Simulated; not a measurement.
# Notes on ThN

```xyz
8
Lattice="0.0000 3.7112 0.0000 6.5562 -1.8556 0.0000 0.5381 0.0000 -6.5270" Properties=species:S:1:pos:R:3 pbc="T T T"
N     0.7831    0.0000   -5.9833
N     6.3112    1.8556   -0.5437
Th    5.1553    0.0000   -5.9265
Th    1.9390    1.8556   -0.6005
N     3.3360    0.0000   -1.6409
N     3.7583    1.8556   -4.8861
Th    2.3462    0.0000   -3.9645
Th    4.7481    1.8556   -2.5625
```

Single point with PBEsol, no spin polarisation. Cutoff 420 eV, PAW datasets, 7×7×4 Γ-centred k mesh, fermi-dirac filling (width 0.1 eV).

Is there a gap?

It is a metal, with about 5 states/eV a cell as the mean within 0.25 eV of the Fermi level, mostly Th d (47 %) and Th f (30 %).

Give the Bader charges.

Bader charges in e: Th +1.24 to +1.55, N -1.83 to -0.96. In the mean Th gives up most and N takes most.

Where is the largest force?

The largest is on N1 (and as large on other atoms): 8.14 eV/Å, components (3.57, 0.00, 7.32). It makes 178° with the line to a nearest neighbour, N2 at 1.19 Å, pointing away from it.

Is the cell too large or too small?

The pressure is -3.6 GPa (compression positive), so with the atoms held at these fractions the cell would first shrink; the forces are large, so a full relaxation may end otherwise. The principal stresses -5.8, -5.1, 0.2 GPa differ, so its shape would change too.

Origin: a known structure type with other elements, at an estimated volume, so it need not be a known compound. Caveats: many states at the Fermi level without spin polarisation, so a magnetic state may lie lower; atoms or cell far from equilibrium.

Cost: the run behind this (8 atoms in its input) took 2.1 min on one thread (processor not recorded). The program was a development build.
